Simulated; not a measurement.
The guess for SiGe₂C₂ was made by a generator: random cell by space group and Wyckoff sites (Cmmm, No. 65). The dimensions are guesses.

```
Si Ge C
1.0
     2.15560   -2.77297    0.00000
     2.15560    2.77297    0.00000
     0.00000    0.00000    6.39668
Si Ge C
1 2 2
Direct
  0.00000 0.00000 0.50000
  0.00000 0.00000 0.20355
  0.00000 0.00000 0.79645
  0.00000 0.50000 0.00000
  0.50000 0.00000 0.00000
```

All numbers below come from an electronic-structure code, DFT PBE, scalar-relativistic, plane waves, PAW. Cutoff 420 eV, Gaussian smearing, Γ-centred meshes. Cell and atoms relax first on a coarse mesh and then on a finer one. In between, the cell is made exact in the group found at 0.06 Å. In metals the finer mesh still leaves noise of several meV/atom or more. The steps can't lower the symmetry of their start. No spin polarisation.

A guess keeps its type if space group and coordination stay and the shape of the cell changes little (axis ratios within about 15 %, angles within 6°); the volume may change.

Question: Will the relaxed cell still be of the starting type?

Answer: It doesn't keep its type. The symmetry stays Cmmm (No. 65). The volume per atom grows by 20.1 %, from 15.3 to 18.4 Å³. The shortest distance goes from 1.90 Å (Si–Ge) to 1.29 Å (C–C). Counting neighbours within 15 % of an atom's shortest distance, the start has C 6, Ge 1, Si 2 and the end C 2, Ge 3, Si 4. In detail, at the end Si has 2 Ge at 2.57 Å, 2 Si at 2.58 Å and 4 Si at 3.02 Å; Ge is surrounded by 1 Si at 2.57 Å, 2 Ge at 2.58 Å and 4 Ge at 3.02 Å; C has 2 C at 1.29 Å.

```cif
data_structure
_symmetry_space_group_name_H-M 'Cmmm'
_symmetry_Int_Tables_number 65
_cell_length_a 2.5811
_cell_length_b 5.4538
_cell_length_c 13.0537
_cell_angle_alpha 90.000
_cell_angle_beta 90.000
_cell_angle_gamma 90.000
_cell_volume 183.76
loop_
_atom_site_label
_atom_site_type_symbol
_atom_site_symmetry_multiplicity
_atom_site_Wyckoff_symbol
_atom_site_fract_x
_atom_site_fract_y
_atom_site_fract_z
_atom_site_occupancy
Si1 Si 2 d 0.00000 0.00000 0.50000 1
Ge1 Ge 4 k 0.00000 0.00000 0.30326 1
C1 C 4 e 0.25000 0.25000 0.00000 1
```

The zero of energy is the elements' standard structures at the same level; no fitted shifts are applied.

Question: At what energy does it end?

Answer: +0.75 eV/atom. The separate elements lie lower, so it is unstable against them.

The last run used a 16×16×4 mesh (in the run's order of axes) for its 5-atom cell and Gaussian smearing of 0.10 eV. No dispersion correction is applied, so the spacing and binding between layers, chains or molecules are poorly described. The reference form of C is held partly by dispersion forces, which this level lacks. Symmetry constrained the relaxation, so the result can be a saddle point. Another cell of SiGe2C2 relaxed alike, in Immm, lies 120 meV/atom lower, so this cell isn't the stable form at this level.

Wall time of the runs with 5 atoms in the input, where recorded: PBE single point, 2.9 s; PBE cell relaxation (4 runs), 44 s to 8.4 min each. They ran on one thread of AMD EPYC 7R43 (Zen 3). Launch command: `dft run input.yaml --threads 1 --pin off --max-ram 2560MiB --backend cpu --events-out ev --progress --plain --runs-dir out`. Each time covers all that its run computed. The hosts were shared, so the times are rough. The program was a development build.
